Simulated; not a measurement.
# RuN: pressure against volume

Aim: scale the cell of RuN up and down at fixed shape and fractional positions, and get the equilibrium volume and bulk modulus with LAPW, PAW and all-electron datasets made for the crystal.

Program: an electronic-structure code. Level of theory: DFT PBE, scalar-relativistic. These are calculated values, not measurements.

1 further run of the same task is left out (set aside as unsound or not needed).

## Step 1: The structure to begin with

It takes space group Fm-3m (No. 225, cubic). The conventional cell has a = 4.305 Å, b = 4.305 Å, c = 4.305 Å, α = 90.00°, β = 90.00°, γ = 90.00°. Ru (site symmetry m-3m) is surrounded by 6 N at 2.15 Å. N (site symmetry m-3m) has 6 Ru at 2.15 Å as nearest neighbours.

Structure file:

```xyz
2
Lattice="0.0000 2.1526 2.1526 2.1526 0.0000 2.1526 2.1526 2.1526 0.0000" Properties=species:S:1:pos:R:3 pbc="T T T"
Ru    0.0000    0.0000    0.0000
N     2.1526    2.1526    2.1526
```

The cell was relaxed by PAW from a hypothetical start (rocksalt type); it needn't be the stable phase of this composition.

Atoms are numbered in the order of the input: Ru1, N2.

## Step 2: Volume × 0.95, LAPW

Contents of input.yaml:

```yaml
crystal:
  lattice:
    - [0.0, 2.1161337629, 2.1161337629]
    - [2.1161337629, 0.0, 2.1161337629]
    - [2.1161337629, 2.1161337629, 0.0]
  atoms:
    - { symbol: Ru, position: [0.0, 0.0, 0.0] }
    - { symbol: "N", position: [0.5, 0.5, 0.5] }
kpoints:
  mp_grid: { grid: [14, 14, 14] }
scf:
  occupations: { method: fermi_dirac, width: 0.08 }
hamiltonian:
  xc: pbe
  pseudopotentials: { kind: all_electron, lapw: { basis_error: 0.0005 } }
output:
  forces: true
  stress: true
  eigenvalues: true
```

What it wrote, shortened:

```text
LAPW: plane waves up to 10.051 Å⁻¹, error target 5.0e-4 eV per atom; small_component_spin mean_spin; N in spheres of 0.938 Å, 7 of its electrons in bands, Dirac shells []; Ru in spheres of 1.179 Å, 34 of its electrons in bands, Dirac shells []
[...]
Pseudopotentials: kind: all_electron
Pseudopotential: Ru, LAPW, valence charge 34, Koelling and Harmon's equation, gaussian nucleus
Pseudopotential: N, LAPW, valence charge 7, Koelling and Harmon's equation, gaussian nucleus
Functional definition: PBE
[...]
Crystal: 2 atoms, lattice volume = 18.952 Å³
Basis set: ecut = 384.87710115309125 eV, 331 PW (Γ), exchange–correlation at level 2
Bands: 25, of which v1, the nominal top of the filled ones, is band 21 counted from 1 (20 counted from 0)
Symmetry: 48 space group operations
Space group: Fm-3m (ITA 225), of the structure as read, at distance tolerance 2.7e-5 Å
k-points: 104 of 2744
[...]
SCF iter   1: F=—  HF=-124785.778041 eV  |F-HF|=—  |Δ(HF+E_count)|=         —  Δρ=1.67e-1  dr2=5.92e0  ethr=1.44e-2  ⟨swp⟩=2.0  Hψ=16460  notcnv=0
[...]
the basis was enlarged: its passes take 710.0 KiB over the memory plan, 1 of 1 planned eigensolver slots
[...]
SCF iter  11: F=-124783.453220 eV  HF=-124783.453220 eV  |F-HF|=4.47e-9  |Δ(HF+E_count)|=   2.46e-8  Δρ=3.38e-6  dr2=2.48e-9  ethr=2.22e-10  ⟨swp⟩=2.0  Hψ=7744  notcnv=0
[...]
SCF converged after 11 iterations
Free energy (F): -124783.453220 eV
[...]
E sigma→0 (E₀):  -124783.418327 eV
Entropy (-TS):   -0.069784 eV (-34.892 meV/atom)
Fermi energy:    23.245024 eV
[...]
--- Forces (eV/Å), atoms counted from 1 ---
  atom   1  Ru    -0.00000000     0.00000000    -0.00000000
  atom   2  N      0.00000000    -0.00000000     0.00000000
[...]
--- Stress (GPa, compression-positive) ---
       17.350719      -0.000000       0.000000
       -0.000000      17.350719       0.000000
        0.000000       0.000000      17.350719
  P = ⅓ Tr σ = 17.3507 GPa (173.507 kbar)
--- Band table (eV; the first three rows and the last of 104) ---
  k-point 0: bands = ["-529.0077", "-420.7777", "-420.7777", "-420.7777", "-355.1097", "-246.8772", "-246.8772", "-246.7953", "-246.7953", "-246.7953", "-50.2363", "-20.0958", "-20.0958", "-20.0958", "5.2493", "19.8635", "19.8635", "19.8635", "20.4839", "20.4839", "20.4839", "21.0018", [...]
[...]
```

Wall time 16 s (1 thread, shared host).

Read from it: pressure 17.35 GPa; no gap.

## Step 3: Volume × 0.95, PAW

input.yaml: that of step 2 with these lines changed.

```diff
@@ -14,3 +14,3 @@
   xc: pbe
-  pseudopotentials: { kind: all_electron, lapw: { basis_error: 0.0005 } }
+  pseudopotentials: { kind: paw }
 output:
@@ -19 +19,2 @@
   eigenvalues: true
+  efg: { contact_densities: true }
```

What it wrote, shortened:

```text
Ru: output.efg is read without spin–orbit coupling, which moves field gradients at and beside such atoms by some per cent and up to a factor of two; PAW files take it under magnetization.noncollinear and magnetization.spin_orbit
[...]
Pseudopotentials: kind: paw
Pseudopotential: Ru, paw, valence charge 16, recommended cutoff 420 eV (normal)
Pseudopotential: N, paw, valence charge 5, recommended cutoff 420 eV (normal)
Functional definition: PBE
[...]
Crystal: 2 atoms, lattice volume = 18.952 Å³
Basis set: ecut = 420 eV, 339 PW (Γ), exchange–correlation on 48×48×48 points (8 copies of the dense FFT grid, shifted against one another)
Bands: 15, of which v1, the nominal top of the filled ones, is band 11 counted from 1 (10 counted from 0)
Symmetry: 48 space group operations
Space group: Fm-3m (ITA 225), of the structure as read, at distance tolerance 2.7e-5 Å
k-points: 104 of 2744
[...]
--- Forces (eV/Å), atoms counted from 1 ---
  atom   1  Ru    -0.00000000     0.00000000    -0.00000000
  atom   2  N      0.00000000     0.00000000     0.00000000
[...]
--- Stress (GPa, compression-positive) ---
       17.417165       0.000000       0.000000
        0.000000      17.417165       0.000000
       -0.000000      -0.000000      17.417165
  P = ⅓ Tr σ = 17.4172 GPa (174.172 kbar)
--- PAW observables at the nuclei: V_zz in 10²¹ V/m², potentials from the cell's mean, atoms counted from 1 ---
  atom   1  Ru V_zz =    +0.000000   η = 0.0000   by run symmetry: forbidden
            electrostatic potential = -6802.720861 V   contact ρ = 719454.223888 e/Å³
  atom   2  N  V_zz =    -0.000000   η = 0.0000   by run symmetry: forbidden
            electrostatic potential = -526.680916 V   contact ρ = 1414.923227 e/Å³
--- Band table (eV; the first three rows and the last of 104) ---
  k-point 0: bands = ["-51.8986", "-21.7598", "-21.7598", "-21.7598", "3.5829", "18.2004", "18.2004", "18.2004", "18.8227", "18.8227", "18.8227", "19.3417", "19.3417", "26.0464", "33.8486"]
[...]
```

It took 2.3 s on 1 thread, shared host.

In short: pressure 17.42 GPa; no gap.

## Step 4: Volume × 0.95, crystal datasets

input.yaml: that of step 3 with these lines changed.

```diff
@@ -14,3 +14,3 @@
   xc: pbe
-  pseudopotentials: { kind: paw }
+  pseudopotentials: { kind: all_electron, datasets: crystal }
 output:
```

What it wrote, shortened:

```text
[...]
Ru: output.efg is read without spin–orbit coupling, which moves field gradients at and beside such atoms by some per cent and up to a factor of two; PAW files take it under magnetization.noncollinear and magnetization.spin_orbit
[...]
Pseudopotentials: kind: all_electron
Pseudopotential: Ru, paw, valence charge 16, recommended cutoff 400 eV (normal), Koelling and Harmon's equation, gaussian nucleus
Pseudopotential: N, paw, valence charge 5, recommended cutoff 400 eV (normal), Koelling and Harmon's equation, gaussian nucleus
Functional definition: PBE
[...]
Crystal: 2 atoms, lattice volume = 18.952 Å³
Basis set: ecut = 400 eV, 331 PW (Γ), exchange–correlation on 40×40×40 points (8 copies of the dense FFT grid, shifted against one another)
Bands: 15, of which v1, the nominal top of the filled ones, is band 11 counted from 1 (10 counted from 0)
Symmetry: 48 space group operations
[...]
--- Forces (eV/Å), atoms counted from 1 ---
  atom   1  Ru    -0.00000000    -0.00000000     0.00000000
  atom   2  N      0.00000000    -0.00000000    -0.00000000
[...]
--- Stress (GPa, compression-positive) ---
       17.350084       0.000000      -0.000000
        0.000000      17.350084       0.000000
        0.000000       0.000000      17.350084
  P = ⅓ Tr σ = 17.3501 GPa (173.501 kbar)
--- PAW observables at the nuclei: V_zz in 10²¹ V/m², potentials from the cell's mean, atoms counted from 1 ---
  atom   1  Ru V_zz =    -0.000000   η = 0.0000   by run symmetry: forbidden
            electrostatic potential = -6802.762936 V   contact ρ = 719489.511762 e/Å³
  atom   2  N  V_zz =    -0.000000   η = 0.0000   by run symmetry: forbidden
            electrostatic potential = -526.732250 V   contact ρ = 1415.188515 e/Å³
--- Band table (eV; the first three rows and the last of 104) ---
  k-point 0: bands = ["-50.2363", "-20.0958", "-20.0958", "-20.0958", "5.2493", "19.8636", "19.8636", "19.8636", "20.4839", "20.4839", "20.4839", "21.0017", "21.0017", "27.7269"]
[...]
```

It took 7.9 s on 1 thread, shared host.

This run gives: pressure 17.35 GPa; no gap.

## Step 5: Volume × 0.975, LAPW

Contents of input.yaml:

```yaml
crystal:
  lattice:
    - [0.0, 2.1345358497, 2.1345358497]
    - [2.1345358497, 0.0, 2.1345358497]
    - [2.1345358497, 2.1345358497, 0.0]
  atoms:
    - { symbol: Ru, position: [0.0, 0.0, 0.0] }
    - { symbol: "N", position: [0.5, 0.5, 0.5] }
kpoints:
  mp_grid: { grid: [14, 14, 14] }
scf:
  occupations: { method: fermi_dirac, width: 0.08 }
hamiltonian:
  xc: pbe
  pseudopotentials: { kind: all_electron, lapw: { basis_error: 0.0005 } }
output:
  forces: true
  stress: true
  eigenvalues: true
```

What it wrote, shortened:

```text
LAPW: plane waves up to 9.964 Å⁻¹, error target 5.0e-4 eV per atom; small_component_spin mean_spin; N in spheres of 0.946 Å, 7 of its electrons in bands, Dirac shells []; Ru in spheres of 1.189 Å, 34 of its electrons in bands, Dirac shells []
[...]
Pseudopotentials: kind: all_electron
Pseudopotential: Ru, LAPW, valence charge 34, Koelling and Harmon's equation, gaussian nucleus
Pseudopotential: N, LAPW, valence charge 7, Koelling and Harmon's equation, gaussian nucleus
Functional definition: PBE
[...]
Crystal: 2 atoms, lattice volume = 19.451 Å³
Basis set: ecut = 378.29371783647855 eV, 331 PW (Γ), exchange–correlation at level 2
Bands: 25, of which v1, the nominal top of the filled ones, is band 21 counted from 1 (20 counted from 0)
Symmetry: 48 space group operations
Space group: Fm-3m (ITA 225), of the structure as read, at distance tolerance 2.7e-5 Å
k-points: 104 of 2744
[...]
the basis was enlarged: its passes take 765.7 KiB over the memory plan, 1 of 1 planned eigensolver slots
[...]
SCF iter  11: F=-124783.492366 eV  HF=-124783.492366 eV  |F-HF|=5.47e-9  |Δ(HF+E_count)|=   2.82e-8  Δρ=3.54e-6  dr2=2.85e-9  ethr=2.54e-10  ⟨swp⟩=2.0  Hψ=7745  notcnv=0
[...]
SCF converged after 11 iterations
Free energy (F): -124783.492366 eV
[...]
E sigma→0 (E₀):  -124783.456530 eV
Entropy (-TS):   -0.071671 eV (-35.836 meV/atom)
Fermi energy:    22.497669 eV
[...]
--- Forces (eV/Å), atoms counted from 1 ---
  atom   1  Ru    -0.00000000    -0.00000000     0.00000000
  atom   2  N      0.00000000     0.00000000    -0.00000000
[...]
--- Stress (GPa, compression-positive) ---
        8.021469      -0.000000      -0.000000
       -0.000000       8.021469       0.000000
       -0.000000       0.000000       8.021469
  P = ⅓ Tr σ = 8.0215 GPa (80.215 kbar)
--- Band table (eV; the first three rows and the last of 104) ---
[... band rows left out ...]
[...]
```

Run time: 16 s. Hardware: 1 thread, shared host.

Result: pressure 8.02 GPa; no gap.

## Step 6: Volume × 0.975, PAW

input.yaml: that of step 5 with these lines changed.

```diff
@@ -14,3 +14,3 @@
   xc: pbe
-  pseudopotentials: { kind: all_electron, lapw: { basis_error: 0.0005 } }
+  pseudopotentials: { kind: paw }
 output:
@@ -19 +19,2 @@
   eigenvalues: true
+  efg: { contact_densities: true }
```

What it wrote, shortened:

```text
Ru: output.efg is read without spin–orbit coupling, which moves field gradients at and beside such atoms by some per cent and up to a factor of two; PAW files take it under magnetization.noncollinear and magnetization.spin_orbit
[...]
Pseudopotentials: kind: paw
Pseudopotential: Ru, paw, valence charge 16, recommended cutoff 420 eV (normal)
Pseudopotential: N, paw, valence charge 5, recommended cutoff 420 eV (normal)
Functional definition: PBE
[...]
Crystal: 2 atoms, lattice volume = 19.451 Å³
Basis set: ecut = 420 eV, 339 PW (Γ), exchange–correlation on 48×48×48 points (8 copies of the dense FFT grid, shifted against one another)
Bands: 15, of which v1, the nominal top of the filled ones, is band 11 counted from 1 (10 counted from 0)
Symmetry: 48 space group operations
Space group: Fm-3m (ITA 225), of the structure as read, at distance tolerance 2.7e-5 Å
k-points: 104 of 2744
[...]
--- Forces (eV/Å), atoms counted from 1 ---
  atom   1  Ru    -0.00000000    -0.00000000    -0.00000000
  atom   2  N      0.00000000    -0.00000000    -0.00000000
[...]
--- Stress (GPa, compression-positive) ---
        8.090523      -0.000000       0.000000
       -0.000000       8.090523       0.000000
       -0.000000       0.000000       8.090523
  P = ⅓ Tr σ = 8.0905 GPa (80.905 kbar)
--- PAW observables at the nuclei: V_zz in 10²¹ V/m², potentials from the cell's mean, atoms counted from 1 ---
  atom   1  Ru V_zz =    -0.000000   η = 0.0000   by run symmetry: forbidden
            electrostatic potential = -6801.970742 V   contact ρ = 719452.797875 e/Å³
  atom   2  N  V_zz =    -0.000000   η = 0.0000   by run symmetry: forbidden
            electrostatic potential = -525.954087 V   contact ρ = 1415.110010 e/Å³
--- Band table (eV; the first three rows and the last of 104) ---
  k-point 0: bands = ["-52.5371", "-22.4068", "-22.4068", "-22.4068", "3.1350", "17.6390", "17.6390", "17.6390", "18.2321", "18.2321", "18.2321", "18.7282", "18.7282", "25.1367", "33.2104"]
[...]
```

It took 2.2 s on 1 thread, shared host.

In short: pressure 8.09 GPa; no gap.

(Continued in part 2 of 2.)
